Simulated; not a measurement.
Input and command of a calculation (plane waves; scalar-relativistic PAW potentials unless the input names others):

```yaml
crystal:
  lattice:
    - [2.17381696, 0.0, 0.0]
    - [0.0, 2.17381696, 0.0]
    - [0.0, 0.0, 15.87531]
  atoms:
    - { symbol: Zn, position: [0.0, 0.0, 0.5] }
    - { symbol: Zn, position: [0.5, 0.5, 0.5] }
    - { symbol: Se, position: [0.0, 0.5, 0.549284014] }
    - { symbol: Se, position: [0.5, 0.0, 0.450715986] }
  periodic: [true, true, false]
basis:
  ecutwfc: 420
kpoints:
  mp_grid: { grid: [8, 8, 1] }
hamiltonian:
  xc: pbe
  dispersion: d3bj
scf:
  occupations: { method: gaussian, width: 0.02 }
  max_iter: 100
output:
  forces: true
  eigenvalues: true
  stress: true
```

```bash
dft run input.yaml --threads 2 --pin off --max-ram 5120MiB --backend cpu --events-out ev --progress --plain --runs-dir out
```

Abridged log:
```
Basis set: ecut = 420 eV, 2519 PW (Γ), exchange–correlation on 30×30×384 points (8 copies of the dense FFT grid, shifted against one another)
Bands: 34, of which v1, the nominal top of the filled ones, is band 28 counted from 1 (27 counted from 0)
Symmetry: 16 space group operations
k-points: 15 of 64
SCF iter   1: F=—  HF=-17743.768213 eV  |F-HF|=—  |Δ(HF+E_count)|=         —  Δρ=5.61e-1  dr2=9.76e2  ethr=1.77e-3  ⟨swp⟩=51.5  Hψ=12740  notcnv=0  defer=20
SCF iter   2: F=—  HF=-17478.661399 eV  |F-HF|=—  |Δ(HF+E_count)|=    2.65e2  Δρ=6.48e-1  dr2=3.75e3  ethr=1.77e-3  ⟨swp⟩=37.2  Hψ=13201  notcnv=0  defer=85  recentre
SCF iter   3: F=—  HF=-17491.632620 eV  |F-HF|=—  |Δ(HF+E_count)|=    1.30e1  Δρ=3.43e-1  dr2=4.87e2  ethr=1.77e-3  ⟨swp⟩=22.0  Hψ=8018  notcnv=0  defer=73
SCF iter   4: F=—  HF=-17336.150190 eV  |F-HF|=—  |Δ(HF+E_count)|=    1.55e2  Δρ=1.60e-1  dr2=8.68e1  ethr=1.77e-3  ⟨swp⟩=16.7  Hψ=4619  notcnv=0  defer=61
SCF iter   5: F=—  HF=-17299.326736 eV  |F-HF|=—  |Δ(HF+E_count)|=    3.68e1  Δρ=8.24e-2  dr2=2.14e1  ethr=1.77e-3  ⟨swp⟩=14.7  Hψ=3393  notcnv=0  defer=51
SCF iter   6: F=—  HF=-17290.002718 eV  |F-HF|=—  |Δ(HF+E_count)|=    9.32e0  Δρ=4.16e-2  dr2=1.15e1  ethr=1.77e-3  ⟨swp⟩=16.3  Hψ=3819  notcnv=0  defer=65
SCF iter   7: F=—  HF=-17285.574201 eV  |F-HF|=—  |Δ(HF+E_count)|=    4.43e0  Δρ=9.76e-3  dr2=1.95e0  ethr=1.77e-3  ⟨swp⟩=20.3  Hψ=3288  notcnv=0  defer=73
SCF iter   8: F=—  HF=-17284.360720 eV  |F-HF|=—  |Δ(HF+E_count)|=    1.21e0  Δρ=5.75e-3  dr2=5.89e-1  ethr=1.77e-3  ⟨swp⟩=13.1  Hψ=1635  notcnv=0  defer=58
SCF iter   9: F=—  HF=-17283.935506 eV  |F-HF|=—  |Δ(HF+E_count)|=   4.25e-1  Δρ=2.13e-3  dr2=4.17e-2  ethr=1.05e-3  ⟨swp⟩=16.1  Hψ=1566  notcnv=0  defer=59
SCF iter  10: F=—  HF=-17283.925572 eV  |F-HF|=—  |Δ(HF+E_count)|=   9.93e-3  Δρ=1.57e-3  dr2=3.35e-3  ethr=7.45e-5  ⟨swp⟩=18.1  Hψ=2951  notcnv=0  defer=61
SCF iter  11: F=—  HF=-17283.924985 eV  |F-HF|=—  |Δ(HF+E_count)|=   5.87e-4  Δρ=2.14e-4  dr2=3.37e-5  ethr=5.97e-6  ⟨swp⟩=12.0  Hψ=3167  notcnv=0  defer=45
SCF iter  12: F=—  HF=-17283.925138 eV  |F-HF|=—  |Δ(HF+E_count)|=   1.54e-4  Δρ=4.74e-5  dr2=2.80e-6  ethr=6.03e-8  ⟨swp⟩=20.3  Hψ=5309  notcnv=2  defer=31
SCF iter  13: F=-17283.925141 eV  HF=-17283.925141 eV  |F-HF|=6.07e-8  |Δ(HF+E_count)|=   2.80e-6  Δρ=6.80e-6  dr2=3.59e-8  ethr=1.00e-12  ⟨swp⟩=34.5  Hψ=36127  notcnv=0
SCF 1 converged in 13 iterations: F = -17283.925141 eV  dr2 = 3.59e-8
SCF converged after 13 iterations
Free energy (F): -17283.925141 eV
Harris-Foulkes:  -17283.925141 eV  (|F-HF|=6.07e-8)
Internal energy: -17283.925140 eV  (E = F + TS)
E sigma→0 (E₀):  -17283.925141 eV
Entropy (-TS):   -0.000001 eV ( 0.000 meV/atom)
Fermi energy:    -1.975663 eV
  E_disp       = -3.476702  (pairwise vdW)
--- Forces (eV/Å), atoms counted from 1 ---
  atom   1  Zn     0.00000000     0.00000000     0.00000000
  atom   2  Zn     0.00000000     0.00000000     0.00000000
  atom   3  Se     0.00000000     0.00000000   258.20324043
  atom   4  Se     0.00000000     0.00000000  -258.20324043
--- 2D stress c σ (N/m, compression-positive) ---
     1929.935938       0.000000       0.000000
        0.000000    1929.935938       0.000000
        0.000000       0.000000       0.000000
  P = ½ c Tr σ = 1929.9359 N/m
  ° read free of the cell's end (the report's vacuum.weakly_bound_levels)
  °? not known for the slab's own: over its row's bound_up_to_ev there, or no deeper under its free states than its continued_xc_part_ev in size
```

Question: The run was meant for a cell not far from equilibrium. What is wrong with this input?

Answer: The fault is a lattice far too small (lattice vectors times 0.529). Setting it back cures it. The log, from which this was withheld above, says: «Warning: crystal.periodic: the lattice vector that does not repeat stood 0.000° off the slab's normal, 15.875 Å along it as the deck builds it. ...» The run converged all the same, with an energy at zero smearing 73.8 eV/atom above the reference's, largest force 258.203 eV/Å, no gap on the mesh, so convergence alone doesn't show that an input is right. A reference run of the cell with lattice vectors 4.1079 0.0000 0.0000; 0.0000 4.1079 0.0000; 0.0000 0.0000 30.0000 Å and the atoms in their places converged, and the end of its own relaxation has largest force 0.001 eV/Å, gap on the mesh 2.10 eV.

It took 11 s on 2 threads of Arm Neoverse V2, with other jobs on the host, peak memory 0.41 GiB.